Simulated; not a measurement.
The cell is InBAs2 as one 8-atom ordering (R3m) on the zincblende lattice; cell and atoms were relaxed with r2SCAN. The symmetry is R3m (No. 160, trigonal); a = 3.839 Å, c = 38.980 Å in the conventional setting, 20.73 Å³ an atom. B has 4 As at 2.05–2.31 Å; B has 4 As at 2.06–2.30 Å; In has 4 As at 2.53–2.63 Å; In has 4 As at 2.52–2.57 Å; As has 4 B at 2.06–2.31 Å; As has 3 B at 2.30 Å and 1 In at 2.63 Å; As has 4 In at 2.53–2.57 Å; As has 1 B at 2.05 Å and 3 In at 2.52 Å.

```yaml
crystal:
  lattice:
    - [1.91962, 1.10829, 12.99323]
    - [-1.91962, 1.10829, 12.99323]
    - [0.00000, -2.21658, 12.99323]
  atoms:
    - { symbol: B, position: [0.99433, 0.99433, 0.99433] }
    - { symbol: B, position: [0.25839, 0.25839, 0.25839] }
    - { symbol: In, position: [0.50831, 0.50831, 0.50831] }
    - { symbol: In, position: [0.74449, 0.74449, 0.74449] }
    - { symbol: As, position: [0.31133, 0.31133, 0.31133] }
    - { symbol: As, position: [0.57567, 0.57567, 0.57567] }
    - { symbol: As, position: [0.81049, 0.81049, 0.81049] }
    - { symbol: As, position: [0.04700, 0.04700, 0.04700] }
```

The questions ask for values computed with a PAW code on this geometry. Simulation only: non-magnetic, and no claim that this is the phase found in nature.

**Question.** What gap does PBE give, and where are the band edges?

**Answer.** With PBE the bands overlap by 0.01 eV (counted from 1, band 46 peaks at T and band 47 bottoms out at T–H₂ (0.10 of the way from T)): no gap.

**Question.** How does the gap change from PBE to PBE+SOC (8×8×8)?

**Answer.** The PBE+SOC gap is indirect, 0.03 eV (k = (1/4, 1/4, 3/8) to Γ–T (0.75 of the way from Γ)), below the direct gap of 0.07 eV at Γ–T (0.75 of the way from Γ). (This is within a few times the smearing of 0.02 eV, so the filling near the edges can be smeared.)

**Question.** Estimate the gap with r2SCAN on 8×8×8.

**Answer.** r2SCAN gives no gap: the lowest nominally empty band dips 0.09 eV below the top of the last filled one (its bottom at T–H₂ (0.10 of the way from T), the top at Γ–T (0.50 of the way from Γ)), so the cell is a metal or semimetal at this level.

Only the levels marked +SOC include spin-orbit coupling.

Where an edge lies off the special points, it is a point of the mesh or the k point where a search put PBE's edge or least direct gap, reused for the other functionals, whose own edges may lie a little apart; PBE's own value is read along its path and can be a few hundredths of an eV high.

Coordinates of k points refer to the reciprocal vectors of the primitive cell of the runs.

Timing: 5 timed runs behind this (inputs of 8 atoms) needed 24 s to 3.4 min of wall time each (median 2.2 min), on 4 threads of Arm Neoverse V2. Among them: PBE band structure, 24 s; r2SCAN single point, 43 s; PBE relaxation, 2.2 min; r2SCAN relaxation, 2.7 min. Launch command: `dft run input.yaml --threads 4 --pin off --max-ram 6451MiB --backend cpu --events-out ev --progress --plain --runs-dir out`. This isn't a like-for-like benchmark. The hosts were shared, so the times are rough. The program was a development build.
